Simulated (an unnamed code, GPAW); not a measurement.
## A script for SnHCF (PBE in single-zeta orbitals)

These are simulated results from GPAW 26.7.0, not measurements. The cell was built from a prototype and was relaxed with r2SCAN in plane waves (unnamed code). It may be hypothetical. It is a single sheet, repeated along a and b, with vacuum along c. All runs are without spin polarisation.

In-plane lattice: a = 3.605 Å, b = 3.605 Å, γ = 120.0°; thickness between the outer nuclei 3.60 Å. C has 1 H at 1.10 Å and 3 Sn at 2.17 Å; Sn has 1 F at 1.90 Å and 3 C at 2.17 Å; H has 1 C at 1.10 Å; F has 1 Sn at 1.90 Å.

The basis is minimal: single zeta, one radial function for each shell that the log's basis lists. It describes the filled bands fairly and the empty ones poorly.

run.py reads:

```python
import json
from ase import Atoms
from gpaw import GPAW, PW, FermiDirac

atoms = Atoms(['C', 'Sn', 'H', 'F'],
              cell=[[3.60496, 0.0, -0.0], [-1.80248, 3.121987, -0.0], [-0.0, -0.0, 30.831333]],
              scaled_positions=[[0.333333, 0.666667, 0.334604], [0.666667, 0.333333, 0.315024], [0.333333, 0.666667, 0.370247], [0.666667, 0.333333, 0.253515]],
              pbc=True)
calc = GPAW(mode='lcao', basis='sz(dzp)', h=0.2, xc='PBE', kpts={'size': (6, 6, 1), 'gamma': True},
            occupations=FermiDirac(0.02), maxiter=100, legacy_gpaw=True, txt='gpaw.txt')
atoms.calc = calc
res = {'energy': atoms.get_potential_energy(force_consistent=True)}
res['electrons'] = calc.get_number_of_electrons()
res['k'] = calc.get_ibz_k_points().tolist()
res['levels'] = [calc.get_eigenvalues(kpt=i).tolist() for i in range(len(res['k']))]
points = [[0.0, 0.0, 0.0], [0.5, 0.0, 0.0], [0.333333, 0.333333, 0.0]]
bands = calc.fixed_density(kpts=points, symmetry='off', txt='bands.txt')
res['points'] = [bands.get_eigenvalues(kpt=i).tolist() for i in range(len(points))]
json.dump(res, open('results.json', 'w'))
print('free energy (eV):', round(res['energy'], 5))
```

Command: `python run.py`.

The log gpaw.txt, trimmed of paths, versions and times, then the last line on the terminal. An iter line gives the energy in eV and the logarithms of the changes of orbitals (plane waves alone) and density (c: converged):

```
___ ___ ___ _ _ _
 |   |   |_  | | | |

 | | | | | . | | | |

 |__ |  _|___|_____|  26.7.0
 |___|_|

Input parameters:
  basis: sz(dzp)
  h: 0.2
  kpts: {gamma: True,
         size: (6, 6, 1)}
  maxiter: 100
  mode: lcao
  occupations: {fixmagmom: False,
                name: fermi-dirac,
                width: 0.02}
  xc: PBE

System changes: positions, numbers, cell, pbc, initial_charges, initial_magmoms

Initialize ...

species:
  C:
    name:    Carbon
    Z:       6.0
    valence: 4
    core:    2
    charge:  0.0  # [|e|]
    compensation charges:
      type: gauss
      rc: 0.20  # [Å]
      lmax: 2
    cutoffs:
      filter: 1.14  # [Å]
      core: 1.14  # [Å]
    projectors
    | kind |    occ | energy [eV] | rcut [Å] |

    |------|--------|-------------|----------|

    |   2s |  2.000 |     -13.751 |    0.635 |

    |   2p |  2.000 |      -5.284 |    0.635 |

    |    s |        |      13.461 |    0.635 |

    |    p |        |      21.927 |    0.635 |

    |    d |        |       0.000 |    0.635 |

    LCAO basis set for C:
      Name: sz(dzp)
      Number of radial functions: 2
      Number of spherical harmonics: 4
        l=0, rc=5.5469 Bohr: 2s-sz confined orbital
        l=1, rc=6.6719 Bohr: 2p-sz confined orbital
      Number of RI-basis functions 0

  Sn:
    name:    Tin
    Z:       50.0
    valence: 14
    core:    36
    charge:  0.0  # [|e|]
    compensation charges:
      type: gauss
      rc: 0.38  # [Å]
      lmax: 2
    cutoffs:
      filter: 2.23  # [Å]
      core: 2.35  # [Å]
    projectors
    | kind |    occ | energy [eV] | rcut [Å] |

    |------|--------|-------------|----------|

    |   5s |  2.000 |     -10.538 |    1.201 |

    |   5p |  2.000 |      -3.696 |    1.270 |

    |   4d | 10.000 |     -25.845 |    1.185 |

    |    s |        |      16.674 |    1.201 |

    |    p |        |      23.515 |    1.270 |

    |    d |        |       1.367 |    1.185 |

    LCAO basis set for Sn:
      Name: sz(dzp)
      Number of radial functions: 3
      Number of spherical harmonics: 9
        l=0, rc=7.1250 Bohr: 5s-sz confined orbital
        l=1, rc=9.5469 Bohr: 5p-sz confined orbital
        l=2, rc=4.0625 Bohr: 4d-sz confined orbital
      Number of RI-basis functions 0

  H:
    name:    Hydrogen
    Z:       1.0
    valence: 1
    core:    0
    charge:  0.0  # [|e|]
    compensation charges:
      type: gauss
      rc: 0.15  # [Å]
      lmax: 2
    cutoffs:
      filter: 0.85  # [Å]
      core: 0.53  # [Å]
    projectors
    | kind |    occ | energy [eV] | rcut [Å] |

    |------|--------|-------------|----------|

    |   1s |  1.000 |      -6.494 |    0.476 |

    |    s |        |      20.717 |    0.476 |

    |    p |        |       0.000 |    0.476 |

    LCAO basis set for H:
      Name: sz(dzp)
      Number of radial functions: 1
      Number of spherical harmonics: 1
        l=0, rc=6.4219 Bohr: 1s-sz confined orbital
      Number of RI-basis functions 0

  F:
    name:    Fluorine
    Z:       9.0
    valence: 7
    core:    2
    charge:  0.0  # [|e|]
    compensation charges:
      type: gauss
      rc: 0.20  # [Å]
      lmax: 2
    cutoffs:
      filter: 1.14  # [Å]
      core: 0.74  # [Å]
    projectors
    | kind |    occ | energy [eV] | rcut [Å] |

    |------|--------|-------------|----------|

    |   2s |  2.000 |     -29.898 |    0.635 |

    |   2p |  5.000 |     -11.110 |    0.635 |

    |    s |        |      -2.687 |    0.635 |

    |    p |        |      16.102 |    0.635 |

    |    d |        |       0.000 |    0.635 |

    LCAO basis set for F:
      Name: sz(dzp)
      Number of radial functions: 2
      Number of spherical harmonics: 4
        l=0, rc=3.8594 Bohr: 2s-sz confined orbital
        l=1, rc=4.8750 Bohr: 2p-sz confined orbital
      Number of RI-basis functions 0

Reference energy: -171764.892370  # eV

Spin-paired calculation

Convergence criteria:
 Maximum [total energy] change in last 3 cyles: 0.0005 eV / valence electron
 Maximum integral of absolute [dens]ity change: 0.0001 electrons / valence electron
 Maximum integral of absolute [eigenst]ate change: 4e-08 eV^2 / valence electron
 Maximum number of scf [iter]ations: 100
 (Square brackets indicate name in SCF output, whereas a 'c' in
 the SCF output indicates the quantity has converged.)

Symmetries present (total): 1

  ( 1  0  0)
  ( 0  1  0)
  ( 0  0  1)

36 k-points: 6 x 6 x 1 Monkhorst-Pack grid + [1/12,1/12,0.000000]
20 k-points in the irreducible part of the Brillouin zone
       k-points in crystal coordinates                weights
   0:     0.00000000    0.00000000    0.00000000          1/36
   1:     0.00000000    0.16666667    0.00000000          2/36
   2:     0.00000000    0.33333333    0.00000000          2/36
   3:     0.00000000    0.50000000    0.00000000          1/36
   4:     0.16666667   -0.33333333    0.00000000          2/36
   5:     0.16666667   -0.16666667    0.00000000          2/36
   6:     0.16666667    0.00000000    0.00000000          2/36
   7:     0.16666667    0.16666667    0.00000000          2/36
   8:     0.16666667    0.33333333    0.00000000          2/36
   9:     0.16666667    0.50000000    0.00000000          2/36
          ...
  19:     0.50000000    0.50000000    0.00000000          1/36

Wave functions: LCAO
  Diagonalizer: Serial LAPACK
  Atomic Correction: dense with blas
  Data-type: complex

Occupation numbers: Fermi-Dirac:
  width: 0.0200  # eV

Eigensolver
   LCAO using direct dense diagonalizer

Densities:
  Coarse grid: 16*16*156 grid
  Fine grid: 32*32*312 grid
  Total Charge: 0.000000

Density mixing:
  Method: separate
  Backend: msr1
  Linear mixing parameter: 0.05
  old densities: 10
  Width of damping distribution: 1.1
  Damping of long wavelength oscillations: 20

Hamiltonian:
  XC and Coulomb potentials evaluated on a 32*32*312 grid
  Using the PBE Exchange-Correlation functional
  Interpolation: tri-quintic (5. degree polynomial)
  Poisson solver: FastPoissonSolver using
    Stencil: 8*3+1=25 point O(h^6) finite-difference Laplacian
    FFT axes: [np.int64(0), np.int64(1), np.int64(2)]
    FST axes: []

XC parameters: PBE with 2 nearest neighbor stencil

Total number of cores used: 1

Number of atoms: 4
Number of atomic orbitals: 18
Number of bands in calculation: 18
Number of valence electrons: 26
Bands to converge: occupied
Positions:
   0 C     -0.000002    2.081326   10.316287    ( 0.0000,  0.0000,  0.0000)
   1 Sn     1.802482    1.040661    9.712610    ( 0.0000,  0.0000,  0.0000)
   2 H     -0.000002    2.081326   11.415209    ( 0.0000,  0.0000,  0.0000)
   3 F      1.802482    1.040661    7.816205    ( 0.0000,  0.0000,  0.0000)

Unit cell:
           periodic     x           y           z      points  spacing
  1. axis:    yes    3.604960    0.000000   -0.000000    16     0.1951
  2. axis:    yes   -1.802480    3.121987   -0.000000    16     0.1951
  3. axis:    yes   -0.000000   -0.000000   30.831333   156     0.1976

  Lengths:   3.604960   3.604960  30.831333
  Angles:   90.000000  90.000000 120.000000

Effective grid spacing dv^(1/3) = 0.2056

iter:   1   -18.322880        c
iter:   2   -17.782078        c -0.98
iter:   3   -15.790507        c -1.03
iter:   4   -15.741530        c -1.77
iter:   5   -15.681073        c -1.90
iter:   6   -15.677512        c -2.26
iter:   7   -15.677271c       c -3.09
iter:   8   -15.677150c       c -3.24
iter:   9   -15.677149c       c -4.06c

Converged after 9 iterations.

Energy contributions relative to reference atoms: (reference = -171764.892370)

Kinetic:        +75.147899
Potential:      -66.857387
External:        +0.000000
XC:             -24.840769
Entropy (-ST):   -0.000000
Local:           +0.873108
SIC:             +0.000000
--------------------------
Free energy:    -15.677149
Extrapolated:   -15.677149

Showing only first 2 kpts
 Kpt  Band  Eigenvalues  Occupancy
  0    11     -5.09168    2.00000
  0    12     -5.08844    2.00000
  0    13     -2.49836    0.00000
  0    14      0.27844    0.00000

  1    11     -5.68809    2.00000
  1    12     -5.28901    2.00000
  1    13     -1.23397    0.00000
  1    14      0.55093    0.00000

Fermi level: -4.08919

Gap: 2.590 eV
Transition (v -> c):
  (s=0, k=0, n=12, [0.00, 0.00, 0.00]) -> (s=0, k=0, n=13, [0.00, 0.00, 0.00])
No difference between direct/indirect transitions

free energy (eV): -15.67715
```

The gap in the log is over the mesh alone; results.json adds the listed points. PBE in single-zeta orbitals gives a gap of 2.59 eV. On the same cell, plane-wave PBE (unnamed code, 12×12×1 k points and the special points) gives a gap of 1.96 eV and r2SCAN a gap of 2.28 eV; on shared hosts these took about 18 and 42 core-seconds on the 4-atom cell. Spin-orbit coupling, left out in all these runs, can cut or reorder the gap by tenths of an eV, up to about 1 eV with Pb or Bi.

Spin-orbit coupling is left out, which matters wherever the heavy atoms make up the band edges.
